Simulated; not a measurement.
## Notes on TlCl

```
CELL_PARAMETERS angstrom
3.82827 0.00000 0.00000
0.00000 3.82827 0.00000
0.00000 0.00000 3.82827
ATOMIC_POSITIONS crystal
Tl 0.00000 0.00000 0.00000
Cl 0.50000 0.50000 0.50000
```

Level: PBE, no spin polarisation; 420 eV; 7×7×7 Γ-centred mesh; fermi-dirac occupations (width 0.1 eV); the program, fixed geometry.

(1) Is there a gap, and of what kind?

(2) What do density and ELF say about some of the short contacts?

(3) What is the character of the valence top and the conduction bottom?

(4) Which element gives electrons and which takes them?

Origin: a known structure type with other elements, at an estimated volume, so it need not be a known compound. Caveats: no spin-orbit coupling, which can shift this gap by tenths of an eV; the mesh misses a band edge that the path finds.

Answers

(1) The gap is 2.06 eV, direct at the points sampled. A semilocal functional usually gives too small a gap.

(2) Tl–Cl at 3.32 Å: least valence density 0.10 e/Å³ and ELF 0.08 there, a closed-shell (ionic or weak) contact. Tl–Tl at 3.83 Å: least valence density 0.04 e/Å³ and ELF 0.03 there, a closed-shell (ionic or weak) contact. Cl–Cl at 3.83 Å: least valence density 0.04 e/Å³ and ELF 0.03 there, so no covalent bond. These are pseudo-fields; inside the PAW spheres they differ from the all-electron ones.

(3) Within 0.7 eV of the edges, the states project mainly on Cl p (73 %) and Tl s (24 %) below the gap and on Tl p (81 %) above it.

(4) Bader charges in e: Tl +0.70, Cl -0.70. In the mean Tl gives up most and Cl takes most.

The run behind this (2 atoms in its input) took 13 s (wall time) on one thread (processor not recorded). The program was a development build.
